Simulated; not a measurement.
This PbI₂ structure is the end of a relaxation. The cell was found from a structure generator's guess, not taken from experiment.

Method: DFT PBE, scalar-relativistic, plane waves, PAW. Cutoff 420 eV, Γ-centred mesh, Gaussian smearing, no spin polarisation.

The sheet is periodic along a and b; c holds vacuum.

```cif
data_structure
_symmetry_space_group_name_H-M 'P 1'
_symmetry_Int_Tables_number 1
_cell_length_a 4.6723
_cell_length_b 4.6723
_cell_length_c 31.2368
_cell_angle_alpha 90.000
_cell_angle_beta 90.000
_cell_angle_gamma 119.949
_cell_volume 590.87
loop_
_atom_site_label
_atom_site_type_symbol
_atom_site_fract_x
_atom_site_fract_y
_atom_site_fract_z
_atom_site_occupancy
Pb1 Pb 0.00000 0.00000 0.28812 1
I1 I 0.33346 0.66654 0.34765 1
I2 I 0.66654 0.33346 0.22860 1
```

The zero of energy is the elements' standard structures at the same level; no fitted shifts are applied.

Task: What layer group does it have?

Result: p-3m1 (No. 72). In-plane cell: a = 4.672 Å, b = 4.672 Å, γ = 119.9°, thickness 3.72 Å between the outermost nuclei. Pb at height 1.86 Å has 6 I at 3.28 Å; I at height 3.72 Å has 3 Pb at 3.28 Å.

Task: How far does it lie from the elements in energy?

Result: −0.670 eV/atom. Whether it is stable depends on the other phases of the system, which aren't compared here.

Task: Is it a metal?

Result: No, the gap on the 6×6×1 mesh is 2.53 eV.

The last run used a 6×6×1 mesh for its 3-atom cell and Gaussian smearing of 0.02 eV. These runs have no spin–orbit coupling, which can matter for I and Pb. Kohn–Sham gaps at this level usually fall short of measured ones. The missing spin–orbit coupling can work the other way here. The reference form of I is held partly by dispersion forces, which this level lacks. Symmetry constrained the relaxation, so the result can be a saddle point.

Wall-clock times with 3 atoms in the input, where recorded: PBE single point, 9 s; PBE cell relaxation (2 runs), 49 s to 2.1 min each. They ran on one thread of Arm Neoverse V2. Launch command: `dft run input.yaml --threads 1 --pin off --max-ram 2560MiB --backend cpu --events-out ev --progress --plain --runs-dir out`. The times give a sense of scale, and aren't a controlled comparison. The hosts were shared with other jobs. The program was a development build.
